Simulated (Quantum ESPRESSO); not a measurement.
Here is a Quantum ESPRESSO 7.5 calculation.

File pw.in:

```
&CONTROL
  calculation = 'scf'
  prefix = 'pwscf'
  outdir = './tmp'
  pseudo_dir = './pseudo'
  tprnfor = .true.
  disk_io = 'low'
/
&SYSTEM
  ibrav = 0
  nat = 3
  ntyp = 2
  ecutwfc = 45
  ecutrho = 360
  nbnd = 23
  occupations = 'smearing'
  smearing = 'gaussian'
  degauss = 0.00367493
  nspin = 2
  starting_magnetization(1) = 0.1667
  starting_magnetization(2) = 0
  nosym = .true.
/
&ELECTRONS
  conv_thr = 7.5d-07
  electron_maxstep = 100
  mixing_beta = 0.3
  mixing_ndim = 12
  startingpot = 'file'
/
ATOMIC_SPECIES
Ti    47.8670 ti_pbe_v1.4.uspp.F.UPF
Cl    35.4500 cl_pbe_v1.4.uspp.F.UPF
CELL_PARAMETERS angstrom
   0.0000000000    3.1996761100    3.1996761100
   3.1996761100    0.0000000000    3.1996761100
   3.1996761100    3.1996761100    0.0000000000
ATOMIC_POSITIONS crystal
Ti     0.0000000000    0.0000000000    0.0000000000
Cl     0.2500000000    0.2500000000    0.2500000000
Cl     0.7500000000    0.7500000000    0.7500000000
K_POINTS automatic
3 3 3 0 0 0
HUBBARD {atomic}
U Ti-3d 6.0
```

Contents of pp_density.in:

```
&INPUTPP
  prefix = 'pwscf'
  outdir = './tmp'
  filplot = 'density.dat'
  plot_num = 0
/
&PLOT
  nfile = 1
  filepp(1) = 'density.dat'
  iflag = 3
  output_format = 6
  fileout = 'density.cube'
/
```

File pp_potential.in:

```
&INPUTPP
  prefix = 'pwscf'
  outdir = './tmp'
  filplot = 'potential.dat'
  plot_num = 11
/
&PLOT
  nfile = 1
  filepp(1) = 'potential.dat'
  iflag = 3
  output_format = 6
  fileout = 'potential.cube'
/
```

File pp_spin.in:

```
&INPUTPP
  prefix = 'pwscf'
  outdir = './tmp'
  filplot = 'spin.dat'
  plot_num = 6
/
&PLOT
  nfile = 1
  filepp(1) = 'spin.dat'
  iflag = 3
  output_format = 6
  fileout = 'spin.cube'
/
```

File start.in:

```
&CONTROL
  calculation = 'scf'
  prefix = 'pwscf'
  outdir = './tmp'
  pseudo_dir = './pseudo'
  disk_io = 'nowf'
/
&SYSTEM
  ibrav = 0
  nat = 3
  ntyp = 2
  ecutwfc = 45
  ecutrho = 360
  nbnd = 23
  occupations = 'smearing'
  smearing = 'gaussian'
  degauss = 0.00367493
  nspin = 2
  starting_magnetization(1) = 0.1667
  starting_magnetization(2) = 0
  nosym = .true.
/
&ELECTRONS
  conv_thr = 7.5d-07
  electron_maxstep = 1
  mixing_beta = 0.3
  mixing_ndim = 12
  scf_must_converge = .false.
/
ATOMIC_SPECIES
Ti    47.8670 ti_pbe_v1.4.uspp.F.UPF
Cl    35.4500 cl_pbe_v1.4.uspp.F.UPF
CELL_PARAMETERS angstrom
   0.0000000000    3.1996761100    3.1996761100
   3.1996761100    0.0000000000    3.1996761100
   3.1996761100    3.1996761100    0.0000000000
ATOMIC_POSITIONS crystal
Ti     0.0000000000    0.0000000000    0.0000000000
Cl     0.2500000000    0.2500000000    0.2500000000
Cl     0.7500000000    0.7500000000    0.7500000000
K_POINTS automatic
3 3 3 0 0 0
HUBBARD {atomic}
U Ti-3d 6.0
```

occup.txt

```
 0.8900  0.1753 -0.2084  0.1269  0.0874
 0.1753  0.0525 -0.0743 -0.0917  0.0713
-0.2084 -0.0743  0.1103  0.1861 -0.1206
 0.1269 -0.0917  0.1861  0.7757 -0.3388
 0.0874  0.0713 -0.1206 -0.3388  0.1715
 0.0000  0.0000  0.0000  0.0000  0.0000
 0.0000  0.0000  0.0000  0.0000  0.0000
 0.0000  0.0000  0.0000  0.0000  0.0000
 0.0000  0.0000  0.0000  0.0000  0.0000
 0.0000  0.0000  0.0000  0.0000  0.0000
 0.0000  0.0000  0.0000  0.0000  0.0000
 0.0000  0.0000  0.0000  0.0000  0.0000
 0.0000  0.0000  0.0000  0.0000  0.0000
 0.0000  0.0000  0.0000  0.0000  0.0000
 0.0000  0.0000  0.0000  0.0000  0.0000
 0.0000  0.0000  0.0000  0.0000  0.0000
 0.0000  0.0000  0.0000  0.0000  0.0000
 0.0000  0.0000  0.0000  0.0000  0.0000
 0.0000  0.0000  0.0000  0.0000  0.0000
 0.0000  0.0000  0.0000  0.0000  0.0000
 0.0000  0.0000  0.0000  0.0000  0.0000
 0.0000  0.0000  0.0000  0.0000  0.0000
 0.0000  0.0000  0.0000  0.0000  0.0000
 0.0000  0.0000  0.0000  0.0000  0.0000
 0.0000  0.0000  0.0000  0.0000  0.0000
 0.0000  0.0000  0.0000  0.0000  0.0000
 0.0000  0.0000  0.0000  0.0000  0.0000
 0.0000  0.0000  0.0000  0.0000  0.0000
 0.0000  0.0000  0.0000  0.0000  0.0000
 0.0000  0.0000  0.0000  0.0000  0.0000
```

Potentials or basis: GBRV 1.5 PBE.

Command:

```bash
$ OMP_NUM_THREADS=1 pw.x -in start.in > start.out
$ cp occup.txt tmp/pwscf.save/occup.txt
$ OMP_NUM_THREADS=1 pw.x -in pw.in > pw.out
$ OMP_NUM_THREADS=1 pp.x -in pp_density.in > pp_density.out
$ OMP_NUM_THREADS=1 pp.x -in pp_potential.in > pp_potential.out
$ OMP_NUM_THREADS=1 pp.x -in pp_spin.in > pp_spin.out
```

**Question.** Predict the band gap on the k mesh.

**Answer.** 4.67 eV, indirect (least direct gap 5.17 eV).

**Question.** What does it give for the absolute moment?

**Answer.** 2.09 μB per cell.

**Question.** What does it give for the net moment?

**Answer.** 2.00 μB per cell.

Eigenvalues of the final occupation matrices:
| site | spin | trace | eigenvalues |
| --- | --- | --- | --- |
| Ti 1 3d | 1 | 2.23 | 0.09 0.09 0.09 0.98 0.98 |
| Ti 1 3d | 2 | 0.26 | 0.01 0.01 0.08 0.08 0.08 |

Caveat: the k mesh is coarse (spacing up to 0.57 Å⁻¹), so the values aren't converged; an odd mesh through Γ misses points on the zone boundary, where band edges often lie. The state reached can hang on the start; a lower one may exist.

Time and hardware: the PBE+U single point behind this (3 atoms in its input) took 77 s of wall time on one thread of Intel Xeon Platinum 8488C (Sapphire Rapids). The host was shared with other jobs.
